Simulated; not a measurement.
A crystal relaxed with r2SCAN has space group P-43m (No. 215) and a = 6.144 Å.

| atom | site | x | y | z |
| --- | --- | --- | --- | --- |
| Xx | 1a | 0.0000 | 0.0000 | 0.0000 |
| Sb | 4e | 0.2506 | 0.2506 | 0.2506 |
| Ga | 3c | 0.5000 | 0.5000 | 0.0000 |

With r2SCAN the gap is 0.69 eV and direct, at Γ. The lowest empty level at R lies only 25 meV higher, so the place of the conduction bottom isn't settled. With PBE the gap is 0.27 eV and direct, at Γ. Meshes: r2SCAN 4×4×4, PBE 4×4×4.

Q: Which element is Xx?
A. In
B. B
C. Tl
D. Al

A: D. Xx is Al: an ordered 8-atom cell of AlGa₃Sb₄ on the zincblende lattice (P-43m). Around Al lie 4 Sb at 2.67 Å; around Sb lie 3 Ga at 2.66 Å and 1 Al at 2.67 Å; around Ga lie 4 Sb at 2.66 Å.

Values at 0 K without nuclear motion; spin polarisation is off, and the phase may be a hypothetical one.

No spin-orbit coupling is included; it can move band edges with weight on the heavy atoms by tenths of an eV.

Wall time of the runs with 8 atoms in the input: r2SCAN single point, 4.1 s; PBE band structure, 6.1 s; PBE relaxation, 6.8 s; r2SCAN relaxation, 17 s. They ran on 4 threads of Intel Xeon 6975P-C (Granite Rapids). This isn't a like-for-like benchmark. The hosts were shared with other jobs. The program was a development build.
